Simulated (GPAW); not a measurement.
Crystal: Te2Os.

```
CELL_PARAMETERS angstrom
0.00000 3.35547 3.35547
3.35547 0.00000 3.35547
3.35547 3.35547 0.00000
ATOMIC_POSITIONS crystal
Os 0.00000 0.00000 0.00000
Te 0.25000 0.25000 0.25000
Te 0.75000 0.75000 0.75000
```

The cell comes from a database or a generator and needn't be the stable form of this composition.

Base run:

| Quantity | Value |
| --- | --- |
| Program | GPAW 26.7.0 |
| Functional | RPBE |
| Potentials or basis | the program's PAW data sets (release 1.2.1) made for this functional |
| Cutoff | 600 eV |
| Basis | pw |
| k mesh | 7 × 7 × 7 |
| Occupations | fermi-dirac, width 0.05 eV |
| Spin | no spin polarisation |

Its results: pressure -6.6 GPa.

The run is repeated on the same cell with these changes: functional from RPBE to revPBE. What comes out?

Pressure -7.2 GPa.

Not every run made on this cell is shown here.

Wall time of the runs with 3 atoms in the input: RPBE band structure, 51 s; revPBE band structure, 51 s. They ran on one thread of Intel Xeon 6975P-C (Granite Rapids). This isn't a like-for-like benchmark. The hosts were shared, so the times are rough.
